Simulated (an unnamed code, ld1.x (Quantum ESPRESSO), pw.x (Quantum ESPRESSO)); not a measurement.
From atom to crystal: PAW potential for gold (Au)

ld1.x (Quantum ESPRESSO) 7.5 input, shortened:

```
&input
   title='Au', zed=79., rel=1, dft='PBE', iswitch=3,
   config='[Xe] 4f14 5d10 6s1 6p0'
 /
 &inputp
   pseudotype=3, lpaw=.true., tm=.true., lloc=-2, rcloc=1.35,
   nlcc=.false.,
   which_augfun='PSQ', rmatch_augfun_nc=.true.
 /
6
5S  1  0   2.00   0.00  1.20  1.35  0.0
6S  2  0   1.00   0.00  1.20  1.35  0.0
5P  2  1   6.00   0.00  1.70  1.85  0.0
6P  3  1   0.00   0.00  1.70  1.85  0.0
5D  3  2  10.00   0.00  1.15  1.50  0.0
5D  3  2   0.00   0.65  1.15  1.50  0.0
 &test
   configts(1)='5s2 5p6 5d10 6s1 6p0'
 /
```

Crystal test: fcc Au in pw.x 7.5, no spin, 14³ k-points, Fermi–Dirac smearing 0.01 Ry, cutoffs 110/900 Ry. The lattice is a test structure that the element need not adopt, and mesh and smearing are coarse.

pw.x input:

```
&control
  calculation='scf', prefix='x', pseudo_dir='./', outdir='./tmp', tstress=.true., disk_io='none'
/
&system
  ibrav=0, nat=1, ntyp=1, ecutwfc=110, ecutrho=900, nbnd=18,
  occupations='smearing', smearing='fd', degauss=0.01
/
&electrons
  conv_thr=1e-09, mixing_beta=0.4, electron_maxstep=70
/
ATOMIC_SPECIES
Au 1.0 Au.UPF
CELL_PARAMETERS angstrom
  0.00000000 2.08611398 2.08611398
  2.08611398 0.00000000 2.08611398
  2.08611398 2.08611398 0.00000000
ATOMIC_POSITIONS crystal
Au 0.0000 0.0000 0.0000
K_POINTS automatic
14 14 14 0 0 0
```

```bash
pw.x < Au.scf.in > Au.scf.out
```

Task: How does the run end?

Result: Failed (cdiaghg: S matrix not positive definite). The atomic test gives a lowest overlap eigenvalue of -0.08 in the p channel. The ghost test of this file was not conclusive. Its overlap operator is not positive definite. The log shows:

```
Message from routine setup:
     using ibrav=0 with symmetry is DISCOURAGED, use correct ibrav instead
     lattice parameter (alat)  =       5.5751  a.u.
     unit-cell volume          =     122.5295 (a.u.)^3
     number of electrons       =        19.00
     number of Kohn-Sham states=           18
     kinetic-energy cutoff     =     110.0000  Ry
     charge density cutoff     =     900.0000  Ry
     scf convergence threshold =      1.0E-09
     Exchange-correlation= SLA  PW   PBX  PBC
     number of k points=   104  Fermi-Dirac smearing, width (Ry)=  0.0100
     iteration #  1     ecut=   110.00 Ry     beta= 0.40
     Error in routine cdiaghg (48):
     S matrix not positive definite
```
